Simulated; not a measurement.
The calculation used DFT PBE, scalar-relativistic, plane waves, PAW. The screen uses 420 eV, coarse Γ-centred meshes (up to 0.6 Å⁻¹ on the start cell), Gaussian smearing of 0.2 eV, tolerances of 0.08 eV/Å and 0.8 GPa and 16 steps at most, with the symmetry of each start kept. No spin polarisation. Energies are free energies per atom, good to about 0.1 eV/atom between metallic cells, end volumes are rough, and groups of ends are read at 0.1 Å.

Two trial cells of Bi₆Te, not yet relaxed:

A.

```cif
data_structure
_symmetry_space_group_name_H-M 'R-3m:H'
_symmetry_Int_Tables_number 166
_cell_length_a 4.4500
_cell_length_b 4.4500
_cell_length_c 40.6500
_cell_angle_alpha 90.000
_cell_angle_beta 90.000
_cell_angle_gamma 120.000
_cell_volume 697.13
loop_
_atom_site_label
_atom_site_type_symbol
_atom_site_symmetry_multiplicity
_atom_site_Wyckoff_symbol
_atom_site_fract_x
_atom_site_fract_y
_atom_site_fract_z
_atom_site_occupancy
Bi1 Bi 6 c 0.00000 0.00000 0.86100 1
Bi2 Bi 6 c 0.66667 0.33333 0.90163 1
Bi3 Bi 6 c 0.00000 0.00000 0.70980 1
Te1 Te 3 a 0.00000 0.00000 0.00000 1
```

B.

```cif
data_structure
_symmetry_space_group_name_H-M 'Im-3m'
_symmetry_Int_Tables_number 229
_cell_length_a 7.6311
_cell_length_b 7.6311
_cell_length_c 7.6311
_cell_angle_alpha 90.000
_cell_angle_beta 90.000
_cell_angle_gamma 90.000
_cell_volume 444.39
loop_
_atom_site_label
_atom_site_type_symbol
_atom_site_symmetry_multiplicity
_atom_site_Wyckoff_symbol
_atom_site_fract_x
_atom_site_fract_y
_atom_site_fract_z
_atom_site_occupancy
Bi1 Bi 12 d 0.25000 0.00000 0.50000 1
Te1 Te 2 a 0.00000 0.00000 0.00000 1
```

Question: Compare their energies before and after the relaxation.

Answer: As given, A is lower by 1.24 eV/atom. Relaxed, A is lower by 0.39 eV/atom, so the order holds. A goes from R-3m at 33.2 Å³/atom to R-3m at 34.9 Å³/atom and gains 0.09 eV/atom. B goes from Im-3m at 31.7 Å³/atom to Im-3m at 47.3 Å³/atom and gains 0.94 eV/atom. The closest pair in A goes from Bi–Bi at 3.05 Å to Bi–Bi at 3.21 Å. The closest pair in B goes from Bi–Bi at 2.70 Å to Bi–Bi at 3.08 Å. At the end: counting Bi atoms around Te (those within 1.25 times the shortest such distance or 1.15 times the sum of covalent radii, 1.27 where that leaves under three; the shortest distance is added where it exceeds 1.18 times the sum of covalent radii), A has Te 6 and B has Te 24 from 4.9 Å.

Spin–orbit coupling, which can matter for Bi and Te, is left out.

Cost: of two of the runs behind this (PBE cell relaxation; inputs of 7 atoms), the shorter took 15 s of wall time and the longer 26 s, on one thread of AMD EPYC 9R45 (Zen 5). Launch command: `dft run input.yaml --threads 1 --pin off --max-ram 2560MiB --backend cpu --events-out ev --progress --plain --runs-dir out`. The hosts were shared with other jobs. The program was a development build.
